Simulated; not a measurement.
Anatase PtSe2 was put through the program (plane waves). The cell was relaxed beforehand with r2SCAN+rVV10.

The cell:
```xyz
6
Lattice="-2.5226 2.5226 5.6420 2.5226 -2.5226 5.6420 2.5226 2.5226 -5.6420" Properties=species:S:1:pos:R:3 pbc="T T T"
Pt    0.0000    2.5226    2.8210
Pt    0.0000    0.0000    0.0000
Se    0.0000    2.5226    0.3769
Se    0.0000    0.0000    8.8399
Se    0.0000    0.0000    2.4441
Se    0.0000    2.5226    5.2650
```

The log, with set-up remarks and timings taken out:
```
scf.n_extra_bands = 5 over 50 filled bands (N_el = 100.0): the run solves 55 bands
Functional definition: r2SCAN+rVV10
  parameter k0 = 0.174
  parameter k1 = 0.065
  parameter a1 = 4.9479
  exchange = r2scan_x(k0 = k0, k1 = k1, a1 = a1)
  correlation = r2scan_c + rvv10(11.95, 0.0093)
Crystal: 6 atoms, lattice volume = 143.613 Å³
Basis set: ecut = 500 eV, 3597 PW (Γ)
Symmetry: 16 space group operations
Space group: I41/amd (ITA 141)
k-points: 59 of 512
preconditioner: auto → LDOS  [metal: Δε(μ)=0.020 eV  σ=0.030 eV  ℏωp=20.6 eV  β→1.0]
rVV10 density: all electrons in the spheres
SCF 1 converged in 7 iterations: F = -46974.963162 eV  dr2 = 2.71e-8
SCF converged after 7 iterations
Free energy (F): -46974.963162 eV
Internal energy: -46974.948771 eV  (E = F + TS)
E sigma→0 (E₀):  -46974.955966 eV
Entropy (-TS):   -0.014390 eV (-2.398 meV/atom)
Fermi energy:    9.425503 eV
--- Per-component energies (eV) ---
  E_band       = -2292.538964
  E_kinetic    = 1746.069383
  E_local      = -15612.043264
  E_nonlocal   = -1972.534172
  E_hartree    = 7175.103608
  E_xc         = -879.074868
  E_vxc        = -1092.826147
  E_paw        = -26663.923649
  E_vpaw       = 224.095931
  E_vtau       = 64.492707
  E_ewald      = -10761.023141
  E_core_change = -7.522070
  E_smearing   = -0.014390
--- Forces (eV/Å), atoms counted from 1 ---
  atom   1  Pt      0.00000      0.00000      0.00000
  atom   2  Pt      0.00000      0.00000      0.00000
  atom   3  Se      0.00000      0.00000      0.03459
  atom   4  Se      0.00000      0.00000      0.03459
  atom   5  Se      0.00000      0.00000    -0.03459
  atom   6  Se      0.00000      0.00000    -0.03459
--- Stress (GPa, compression-positive) ---
       -0.015734       0.000000       0.000000
        0.000000      -0.015734       0.000000
        0.000000       0.000000       0.113805
  P = ⅓ Tr σ = 0.0274 GPa (0.274 kbar)
--- Band table (eV; the first three rows and the last of 59) ---
  k-point 0: bands = […, 7.4752, 7.4752, 7.6003, 8.4417, 8.5291, 8.5291, 9.4519, 9.5229, 9.6501, 9.6501, …]
  k-point 1: bands = […, 6.8377, 7.8957, 8.1643, 8.5401, 8.7044, 8.8534, 9.2772, 9.6913, 10.1899, 10.6049, …]
  k-point 2: bands = […, 6.6667, 8.3652, 8.6181, 8.6616, 8.7860, 9.1285, 10.3017, 10.5016, 11.4881, 11.6901, …]
  k-point 58: bands = […, 7.4687, 7.4687, 7.6972, 7.6972, 9.0263, 9.0263, 9.2031, 9.2031, 9.7841, 9.7841, …]
```

bands.tsv, columns around the gap (it counts bands from 0):
```tsv
# k_distance	band_45	band_46	band_47	band_48	band_49	band_50	band_51	band_52	band_53
# fermi_ev = 9.425503
# [0, 0, 0] at k_distance = 0.000000
# [0, 0, 0.5] at k_distance = 0.880610
# [0.25, 0.25, 0.25] at k_distance = 1.159022
# [0, 0.5, 0] at k_distance = 1.781708
# [0.5, 0.5, -0.5] at k_distance = 2.463800
# [0.2999780724, 0.7000219276, -0.2999780724] at k_distance = 2.962003
# [-0.2999780724, 0.2999780724, 0.2999780724] at k_distance = 3.571952
# [-0.0999561448, 0.0999561448, 0.5] at k_distance = 4.070154
# [0.5, 0.5, -0.0999561448] at k_distance = 4.680103
# levels_relative_to = fermi_ev
0.000	-1.950	-1.825	-0.984	-0.896	-0.896	0.026	0.097	0.225	0.225
0.881	-1.520	-0.687	-0.687	0.219	0.219	2.838	2.838	3.237	3.237
1.159	-1.491	-0.663	-0.663	0.240	0.240	2.655	2.655	3.266	3.266
1.782	-2.001	-1.380	-1.207	-0.773	-0.529	-0.002	0.279	2.541	2.874
2.464	-1.957	-1.728	-1.728	-0.399	-0.399	-0.222	-0.222	0.359	0.359
2.962	-1.909	-1.499	-1.209	-0.851	-0.531	0.030	0.257	2.368	2.804
3.572	-1.909	-1.499	-1.209	-0.851	-0.531	0.030	0.257	2.368	2.804
4.070	-1.580	-0.742	-0.742	0.065	0.065	2.370	2.370	3.248	3.248
4.680	-1.580	-0.742	-0.742	0.065	0.065	2.370	2.370	3.248	3.248
```
In order the rows are Γ, X, P, N, M, S, S₀, R, G.

Q: What input produced it? Give the YAML.

A:
```yaml
crystal:
  # lattice and atoms as above
kpoints:
  mp_grid: { grid: [8, 8, 8] }
  band_path:
    path:
      - [0.0, 0.0, 0.0]
      - [0.0, 0.0, 0.5]
      - [0.25, 0.25, 0.25]
      - [0.0, 0.5, 0.0]
      - [0.5, 0.5, -0.5]
      - [0.2999780724, 0.7000219276, -0.2999780724]
      - [-0.2999780724, 0.2999780724, 0.2999780724]
      - [-0.0999561448, 0.0999561448, 0.5]
      - [0.5, 0.5, -0.0999561448]
    npoints: 1
hamiltonian:
  xc: r2scan
  dispersion: rvv10
scf:
  occupations: { method: fermi_dirac, width: 0.03 }
  n_extra_bands: 5
output:
  forces: true
  stress: true
  eigenvalues: true
```
The term E_vtau belongs to a meta-GGA, which reads the kinetic-energy density. A single point prints forces and stress when the output block asks for them. Keys that only write grids to files are left aside. Not every key shows in the log; this is the file that was used, less any keys that only write grids.

With r2SCAN+rVV10 the bands overlap by 0.91 eV (counted from 1, band 50 peaks at P and band 51 bottoms out at Γ–M (0.50 of the way from Γ)): no gap.

Run as `dft run input.yaml --threads 2 --pin off --max-ram 2211MiB --backend cpu --events-out ev --progress --plain --runs-dir out`.

Q: It ran on 2 threads of Intel(R) Xeon(R) Processor @ 2.50GHz (Skylake/Cascade Lake), on a shared host, load about 0.9 per core. About how long did it take, and what peak of host memory did it reach?

A: About 90 s, with a peak of 1.7 GiB.

Simulation only: spin-unpolarised, and no claim that this is the phase found in nature.

No spin-orbit coupling is included; it can move band edges with weight on the heavy atoms by tenths of an eV.
